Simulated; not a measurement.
This trial cell of Hf4N2O was written down by chemical analogy (P-3m1, No. 164). Its size is a guess.

Space group P-3m1 (No. 164). a = 3.280 Å, b = 3.280 Å, c = 11.050 Å, α = 90.00°, β = 90.00°, γ = 120.00°
```json
{"atom": "Hf", "site": "2d", "symmetry": "3m.", "x": "0.6667", "y": "0.3333", "z": "0.8750"}
{"atom": "Hf", "site": "2d", "symmetry": "3m.", "x": "0.6667", "y": "0.3333", "z": "0.3750"}
{"atom": "N", "site": "2c", "symmetry": "3m.", "x": "0.0000", "y": "0.0000", "z": "0.7500"}
{"atom": "O", "site": "1a", "symmetry": "-3m.", "x": "0.0000", "y": "0.0000", "z": "0.0000"}
```

The calculation used DFT PBE, scalar-relativistic, plane waves, PAW. Cutoff 420 eV, Gaussian smearing, Γ-centred meshes. Cell and atoms relax first on a coarse mesh, the cell is then made exact in the group found at 0.06 to 0.08 Å, and last on a converged mesh; the steps can't lower the symmetry of their start. No spin polarisation.

A guess keeps its type if space group and coordination stay and the shape of the cell changes little (axis ratios within about 15 %, angles within 6°); the volume may change.

Task: Does this structure survive the relaxation?

Result: It keeps its type. The symmetry stays P-3m1 (No. 164). The volume per atom shrinks by 8.2 %, from 14.7 to 13.5 Å³. The shortest distance goes from 2.34 Å (Hf–N and Hf–O) to 2.25 Å (Hf–N). The ratio c/a of the conventional cell changes by a factor of 1.01. Counting neighbours within 15 % of an atom's shortest distance, the start has Hf 3/6, N 6, O 6 and the end Hf 3/6, N 6, O 6.

Energies over the elements count from the elements' standard structures at the same level (N₂, O₂ as molecules), with no fitted energy shifts.

Task: At what energy does it end?

Result: −1.62 eV/atom. Whether it is stable depends on the other phases of the system, which aren't compared here.

The last run used a 12×12×4 mesh (in the run's order of axes) for its 7-atom cell and Gaussian smearing of 0.10 eV. These runs have no spin–orbit coupling, which can matter for Hf. A later test with randomly moved atoms came back to the same energy, though modes that don't fit the test's cell weren't probed.

In counts of neighbours, a slash parts the counts of unlike sites.

Run times: of two of the runs behind this (PBE cell relaxation; inputs of 7 atoms), the shorter needed 53 s of wall time and the longer 3.1 min, on one thread of Arm Neoverse V1. Launch command: `dft run input.yaml --threads 1 --pin off --max-ram 2560MiB --backend cpu --events-out ev --progress --plain --runs-dir out`. The hosts were shared, and the program was a development build.
